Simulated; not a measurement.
Method: DFT PBE, scalar-relativistic, plane waves, PAW. Settings: cutoff 420 eV, Γ-centred meshes spaced at most about 0.3 Å⁻¹, and about 0.25 Å⁻¹ or finer for metals (2π included), Gaussian smearing. Cells run with spin keep no moment; the others have no spin polarisation.

Temperature and zero-point effects are left out.

Question: Which of these relaxed structures of InWS3 is the lowest in energy?
A. Space group P6_3/mmc (No. 194), hexagonal, a = 6.910 Å, c = 5.590 Å. Around In lie 12 S at 3.44–3.45 Å; W has 6 S at 2.43 Å and 2 W at 2.80 Å; S is surrounded by 2 W at 2.43 Å, 8 S at 3.43–3.48 Å and 4 In at 3.44–3.45 Å.
B. Space group Pm-3m (No. 221), cubic, a = 4.759 Å. In is surrounded by 12 S at 3.37 Å; W has 6 S at 2.38 Å; around S lie 2 W at 2.38 Å, 4 In at 3.37 Å and 8 S at 3.37 Å.

Answer: A. The other, B, lies 130 meV/atom higher. Forms: A hexagonal perovskite (2H) type, P6_3/mmc; B cubic perovskite type, Pm-3m. Counting S atoms around In and W (those within 1.25 times the shortest such distance or 1.15 times the sum of covalent radii, 1.27 where that leaves under three; the shortest distance is added where it exceeds 1.18 times the sum of covalent radii): A has In 12 from 3.4 Å, W 6; B has In 12 from 3.4 Å, W 6. Both come from invented guesses.

These runs have no spin–orbit coupling, which can matter for W. Cells relaxed within their symmetry can be saddle points. Some types were kept out of the candidates beforehand, so the set may lack a known form.
